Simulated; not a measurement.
Start of a relaxation of Zr₂F₃:

Space group R32:H (No. 155). a = 5.563 Å, b = 5.563 Å, c = 6.739 Å, α = 90.00°, β = 90.00°, γ = 120.00°
```tsv
atom	site	symmetry	x	y	z
Zr	6c	3.	0.0000	0.0000	0.2600
F	9d	.2	0.6667	0.5833	0.3333
```

Method: DFT PBE, scalar-relativistic, plane waves, PAW. Cutoff 420 eV, Gaussian smearing, Γ-centred meshes. Cell and atoms relax first on a coarse mesh and then on a finer one. In between, the cell is made exact in the group found at 0.06 Å. In metals the finer mesh still leaves noise of several meV/atom or more. The steps can't lower the symmetry of their start. No spin polarisation in the relaxation; trial moments died out in a coarse test.

A guess keeps its type if space group and coordination stay and the shape of the cell changes little (axis ratios within about 15 %, angles within 6°); the volume may change.

Problem. Does this structure survive the relaxation?

Solution. It keeps its type. The symmetry stays R32 (No. 155). The volume per atom grows by 15.7 %, from 12.0 to 13.9 Å³. The shortest distance goes from 2.18 Å (Zr–F) to 2.28 Å (Zr–F). The ratio c/a of the conventional cell changes by a factor of 0.99. Counting neighbours within 15 % of an atom's shortest distance, the start has F 8, Zr 6 and the end F 8, Zr 6.

The zero of energy is the elements' standard structures at the same level (F₂ as a molecule); no fitted shifts are applied.

Problem. At what energy does it end?

Solution. −2.08 eV/atom.

The last run used a 12×12×12 mesh for its 5-atom cell and Gaussian smearing of 0.10 eV. An odd number of electrons in the primitive cell allows no gap without spin; a larger cell or a magnetic state could open one. A structure relaxed within its symmetry needn't be a true minimum. Another cell of Zr2F3 relaxed alike, in P-3m1, lies 168 meV/atom lower, so this cell isn't the stable form at this level.

Wall-clock times with 5 atoms in the input, where recorded: PBE single point (2 runs), 8.9 to 45 s each; PBE cell relaxation (3 runs), 88 s to 5.3 min each. They ran on one thread of Intel Xeon at 2.5 GHz (Skylake/Cascade Lake). Launch command: `dft run input.yaml --threads 1 --pin off --max-ram 2560MiB --backend cpu --events-out ev --progress --plain --runs-dir out`. The times give a sense of scale, and aren't a controlled comparison. The hosts were shared, so the times are rough. The program was a development build.
